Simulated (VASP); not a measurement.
## Input and output of a VASP PBE single-point calculation on BaO (strained rocksalt)

INCAR

```
ISMEAR = -1
IBRION = -1
NSW = 0
EDIFF = 1E-7
ENCUT = 520
NELM = 120
LASPH = .TRUE.
LCHARG = .FALSE.
PREC = Accurate
NBANDS = 15
LREAL = .FALSE.
GGA = PE
LWAVE = .FALSE.
ISIF = 2
SIGMA = 0.02
```

KPOINTS

```
KPOINTS created by Atomic Simulation Environment
0
Gamma
8 8 8
0 0 0
```

KPOINTS_OPT

```
special points
6
Reciprocal
0.0000000000 0.0000000000 0.0000000000 1
0.5000000000 0.0000000000 0.5000000000 1
0.6250000000 0.2500000000 0.6250000000 1
0.3750000000 0.3750000000 0.7500000000 1
0.5000000000 0.5000000000 0.5000000000 1
0.5000000000 0.2500000000 0.7500000000 1
```

POSCAR

```
Ba O
 1.0000000000000000
    -0.1368583672000000    2.7431900804999998    2.7431900804999998
     2.7431900804999998   -0.1368583672000000    2.7431900804999998
     2.7431900804999998    2.7431900804999998   -0.1368583672000000
 Ba  O
   1   1
Cartesian
  0.0000000000000000  0.0000000000000000  0.0000000000000000
  2.6747608968999996  2.6747608968999996  2.6747608968999996
```

VASP ran with the recommended PBE PAW datasets (16 valence electrons in the cell).

Command

```
mpirun -np 1 vasp_std
```

OSZICAR

```
N       E                     dE             d eps       ncg     rms          rms(c)
DAV:   1     0.796148122227E+02    0.79615E+02   -0.77929E+03  1950   0.982E+02
DAV:   2    -0.103650416054E+02   -0.89980E+02   -0.81279E+02  2773   0.199E+02
DAV:   3    -0.143378972325E+02   -0.39729E+01   -0.39461E+01  2483   0.422E+01
DAV:   4    -0.143788758877E+02   -0.40979E-01   -0.40968E-01  2370   0.443E+00
DAV:   5    -0.143796420610E+02   -0.76617E-03   -0.76617E-03  2434   0.524E-01    0.939E+00
DAV:   6    -0.120576174523E+02    0.23220E+01   -0.89563E+00  2062   0.212E+01    0.621E+00
DAV:   7    -0.118021920306E+02    0.25543E+00   -0.69890E-01  2155   0.642E+00    0.209E+00
DAV:   8    -0.117769953580E+02    0.25197E-01   -0.11243E-01  2489   0.334E+00    0.571E-01
DAV:   9    -0.117749407495E+02    0.20546E-02   -0.11401E-02  2300   0.991E-01    0.168E-01
DAV:  10    -0.117762720904E+02   -0.13313E-02   -0.29372E-03  2132   0.422E-01    0.494E-02
DAV:  11    -0.117762527923E+02    0.19298E-04   -0.16077E-04  2517   0.101E-01    0.296E-02
DAV:  12    -0.117762588793E+02   -0.60870E-05   -0.21338E-05  2132   0.392E-02    0.486E-03
DAV:  13    -0.117762583755E+02    0.50384E-06   -0.19311E-06  2457   0.116E-02    0.188E-03
DAV:  14    -0.117762586321E+02   -0.25662E-06   -0.61168E-07  2097   0.585E-03    0.143E-03
DAV:  15    -0.117762586383E+02   -0.62521E-08   -0.84793E-08  1931   0.225E-03
   1 F= -.11776259E+02 E0= -.11776259E+02  d E =-.142543E-10
       N       E                     dE             ncg
DAV:   1     0.146254152562E+04   -0.34706E+04      180
DAV:   2     0.947713157023E+03   -0.51483E+03      236
DAV:   3     0.925663321005E+03   -0.22050E+02      260
DAV:   4     0.925473161438E+03   -0.19016E+00      194
DAV:   5     0.925467545933E+03   -0.56155E-02      244
DAV:   6     0.925467510338E+03   -0.35596E-04      194
DAV:   7     0.925467509588E+03   -0.74922E-06      229
DAV:   8     0.925467509571E+03   -0.16899E-07      146
```

From OUTCAR

```
k-points           NKPTS =     65   k-points in BZ     NKDIM =     65   number of bands    NBANDS=     15

   NELECT =      16.0000    total number of electrons

   dimension x,y,z NGX =    30 NGY =   30 NGZ =   30
   dimension x,y,z NGXF=    60 NGYF=   60 NGZF=   60

  energy-cutoff  :      520.00
  volume of cell :       44.37
      direct lattice vectors                 reciprocal lattice vectors
    -0.136858367  2.743190080  2.743190080    -0.169166722  0.178049659  0.178049659
     2.743190080 -0.136858367  2.743190080     0.178049659 -0.169166722  0.178049659
     2.743190080  2.743190080 -0.136858367     0.178049659  0.178049659 -0.169166722

 k-points in reciprocal lattice and weights: KPOINTS created by Atomic Simulation Env
   0.00000000  0.00000000  0.00000000       0.002
   0.12500000  0.00000000  0.00000000       0.012
   0.25000000  0.00000000  0.00000000       0.012
   0.37500000  0.00000000  0.00000000       0.012
   0.50000000  0.00000000  0.00000000       0.006
   0.12500000  0.12500000  0.00000000       0.012
   0.25000000  0.12500000  0.00000000       0.023
   0.37500000  0.12500000  0.00000000       0.023
   ...

 E-fermi :   1.9807

 k-point     1 :       0.0000    0.0000    0.0000
  band No.  band energies     occupation
      1     -24.3692      2.00000
      2     -13.2968      2.00000
      3      -8.9750      2.00000
      4      -8.9750      2.00000
      5      -8.9016      2.00000
      6       1.3483      2.00000
      7       1.3483      2.00000
      8       1.4184      2.00000
      9       4.9230      0.00000
     10       5.9556      0.00000
     11       5.9556      0.00000
     12       6.9184      0.00000
     13       8.4994      0.00000
     14       8.4994      0.00000
     15      11.5669      0.00000

 k-point     2 :       0.1250    0.0000    0.0000
  band No.  band energies     occupation
      1     -24.3410      2.00000
      2     -13.3900      2.00000
      3      -8.9911      2.00000
      4      -8.9815      2.00000
      5      -8.9308      2.00000
      6       1.0294      2.00000
      7       1.1542      2.00000
      8       1.2559      2.00000
      9       5.5043      0.00000
     10       6.0078      0.00000
     11       6.1999      0.00000
     12       7.1136      0.00000
     13       8.8451      0.00000
     14       8.8614      0.00000
     15      12.3907      0.00000

 k-point     3 :       0.2500    0.0000    0.0000
  band No.  band energies     occupation
      1     -24.2715      2.00000
      2     -13.6142      2.00000
      3      -9.0804      2.00000
      4      -8.9965      2.00000
      5      -8.9443      2.00000
      6       0.4276      2.00000
      7       0.7390      2.00000
      8       0.9220      2.00000
      9       5.9548      0.00000
     10       6.8539      0.00000
     11       7.0762      0.00000
     12       7.8092      0.00000
     13       9.7455      0.00000
     14       9.7545      0.00000
     15      14.1720      0.00000

 k-point     4 :       0.3750    0.0000    0.0000
  band No.  band energies     occupation
      1     -24.2001      2.00000
      2     -13.8379      2.00000
      3      -9.1752      2.00000
      4      -9.0109      2.00000
      5      -8.9437      2.00000
      6      -0.0488      2.00000
      7       0.3782      2.00000
      8       0.6315      2.00000
      9       6.1921      0.00000
     10       7.6390      0.00000
     11       8.6049      0.00000
     12       8.7384      0.00000
     13      10.8509      0.00000
     14      10.9395      0.00000
     15      14.7582      0.00000

 k-point     5 :       0.5000    0.0000    0.0000
  band No.  band energies     occupation
      1     -24.1699      2.00000
      2     -13.9303      2.00000
      3      -9.2123      2.00000
      4      -9.0167      2.00000
      5      -8.9433      2.00000
      6      -0.2246      2.00000
      7       0.2407      2.00000
      8       0.5207      2.00000
      9       6.3388      0.00000
     10       8.0189      0.00000
     11       9.0482      0.00000
     12       9.4804      0.00000
     13      11.5997      0.00000
     14      11.7523      0.00000
     15      14.3669      0.00000

 k-point     6 :       0.1250    0.1250    0.0000
  band No.  band energies     occupation
      1     -24.3289      2.00000
      2     -13.4010      2.00000
      3      -9.0615      2.00000
      4      -8.9971      2.00000
      5      -8.9295      2.00000
      6       0.7334      2.00000
      7       1.3179      2.00000
      8       1.3665      2.00000
      9       5.4746      0.00000
     10       5.7366      0.00000
     11       6.5736      0.00000
     12       7.1983      0.00000
     13       8.6983      0.00000
     14       9.1997      0.00000
     15      12.7651      0.00000

 k-point     7 :       0.2500    0.1250    0.0000
  band No.  band energies     occupation
      1     -24.2715      2.00000
      2     -13.5446      2.00000
      3      -9.1509      2.00000
      4      -9.0632      2.00000
      5      -8.9830      2.00000
      6       0.3762      2.00000
      7       1.0522      2.00000
      8       1.2224      2.00000
      9       5.3559      0.00000
     10       6.5059      0.00000
     11       7.2421      0.00000
     12       7.9438      0.00000
     13       9.2430      0.00000
     14       9.9168      0.00000
     15      14.2821      0.00000

 k-point     8 :       0.3750    0.1250    0.0000
  band No.  band energies     occupation
      1     -24.2010      2.00000
      2     -13.7383      2.00000
      3      -9.2534      2.00000
      4      -9.1103      2.00000
      5      -9.0359      2.00000
      6       0.1743      2.00000
      7       0.6080      2.00000
      8       0.9147      2.00000
      9       5.6093      0.00000
     10       7.3720      0.00000
     11       8.2763      0.00000
     12       8.8997      0.00000
     13      10.4143      0.00000
     14      10.7640      0.00000
     15      15.0713      0.00000

 k-point     9 :       0.5000    0.1250    0.0000
  band No.  band energies     occupation
      1     -24.1591      2.00000
      2     -13.8633      2.00000
      3      -9.3485      2.00000
      4      -9.1212      2.00000
      5      -9.0182      2.00000
      6       0.0485      2.00000
      7       0.4268      2.00000
      8       0.6579      2.00000
      9       6.1388      0.00000
     10       7.6120      0.00000
     11       8.9426      0.00000
     12       9.5745      0.00000
     13      11.4902      0.00000
     14      11.7802      0.00000
     15      14.1361      0.00000

 k-point    10 :      -0.3750    0.1250   -0.0000
  band No.  band energies     occupation
      1     -24.1721      2.00000
      2     -13.8447      2.00000
      3      -9.3741      2.00000
      4      -9.0719      2.00000
      5      -8.9721      2.00000
      6       0.0005      2.00000
      7       0.4902      2.00000
      8       0.7177      2.00000
      9       6.3524      0.00000
     10       7.4800      0.00000
     11       8.5180      0.00000
     12       9.2293      0.00000
     13      11.2276      0.00000
     14      11.8199      0.00000
     15      13.8369      0.00000

 k-point    11 :      -0.2500    0.1250   -0.0000
  band No.  band energies     occupation
      1     -24.2317      2.00000
      2     -13.6984      2.00000
      3      -9.2897      2.00000
      4      -8.9958      2.00000
      5      -8.9365      2.00000
      6       0.1928      2.00000
      7       0.6168      2.00000
      8       1.0617      2.00000
      9       6.0560      0.00000
     10       7.0522      0.00000
     11       7.5017      0.00000
     12       8.2815      0.00000
     13      10.4202      0.00000
     14      10.4470      0.00000
     15      14.8677      0.00000

 k-point    12 :      -0.1250    0.1250    0.0000
  band No.  band energies     occupation
      1     -24.3014      2.00000
      2     -13.5121      2.00000
      3      -9.1276      2.00000
      4      -8.9411      2.00000
      5      -8.9360      2.00000
      6       0.5935      2.00000
      7       0.9052      2.00000
      8       1.2865      2.00000
      9       5.8616      0.00000
     10       6.1249      0.00000
     11       6.7185      0.00000
     12       7.5748      0.00000
     13       9.2710      0.00000
     14       9.5366      0.00000
     15      13.4376      0.00000

 k-point    13 :       0.2500    0.2500    0.0000
  band No.  band energies     occupation
      1     -24.2317      2.00000
      2     -13.5362      2.00000
      3      -9.2658      2.00000
      4      -9.2630      2.00000
      5      -9.0980      2.00000
      6       0.3901      2.00000
      7       1.3294      2.00000
      8       1.3685      2.00000
      9       4.6482      0.00000
     10       6.6305      0.00000
     11       8.1451      0.00000
     12       8.5239      0.00000
     13       9.2299      0.00000
     14      10.1965      0.00000
     15      15.4162      0.00000

 ...

  Total       -0.1071804     -0.1071804     -0.1071804      0.4293220      0.4293220      0.4293220
  in kB       -3.8700031     -3.8700031     -3.8700031     15.5016942     15.5016942     15.5016942
  external PRESSURE =      -3.8700031 kB  Pullay stress =       0.0000000 kB

 POSITION                                       TOTAL-FORCE (eV/Angst)
 -----------------------------------------------------------------------------------
      0.00000      0.00000      0.00000        -0.000000      0.000000     -0.000000
      2.67476      2.67476      2.67476         0.000000      0.000000      0.000000
 -----------------------------------------------------------------------------------
    total drift:                                0.000000      0.000000      0.000000

  FREE ENERGIE OF THE ION-ELECTRON SYSTEM (eV)
  ---------------------------------------------------
  free  energy   TOTEN  =       -11.7762586383 eV

  energy  without entropy=      -11.7762586383  energy(sigma->0) =      -11.77625864
```

```
gap between bands v and c : 2.10 eV
least direct gap          : 2.10 eV
pressure                  : -0.4 GPa
```

Band v is the last that the valence electrons fill when counted band by band, and c is the next.

The run took about 20 s on one core of a shared host (Intel Xeon 6975P-C) and held 0.22 GiB at most.
